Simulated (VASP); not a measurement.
Runs of VASP 6.6.1 on Cu5C2. The cell holds a slab with vacuum, 7 atoms: a = 2.556 Å, b = 2.556 Å, c = 24.248 Å, α = 90.00°, β = 90.00°, γ = 120.00°. The cell was built by a generator and needn't be a form met in nature.

| level | potentials or basis | gap on the mesh (eV) | largest force (eV/Å) |
| --- | --- | --- | --- |
| PBE+D3(BJ) | VASP PAW PBE potentials, release 64 (Cu, C) | none | (a) |
| PBE+D4 | VASP PAW PBE potentials, release 64 (Cu, C) | none | 0.25 |
| LDA | VASP PAW LDA potentials, release 64 (Cu, C) | none | 0.50 |
| PBE | VASP PAW PBE potentials, release 64 (Cu, C) | none | 0.20 |
| PBE+TS | VASP PAW PBE potentials, release 64 (Cu, C) | none | (b) |

Alike in all rows: task single point; no spin polarisation; cell as given; k mesh 12 × 12 × 1; cutoff (eV) 520; smearing fermi-dirac 0.05 eV.

Q: Estimate the missing entries.

A: (a) 0.28; (b) 0.33.

Caveats: atom-pairwise D2, TS and ULG terms overbind metals (some runs).

A gap of «none» marks a metal or a gap under the smearing width.

Run times: 5 timed runs behind this (inputs of 7 atoms) took 2.2 to 2.4 min of wall time each (median 2.3 min), on one MPI rank of AMD EPYC 9R45 (Zen 5). Among them: LDA single point, 2.2 min; PBE+D3(BJ) single point, 2.4 min. Each time covers all that its run computed. The hosts were shared, so the times are rough.
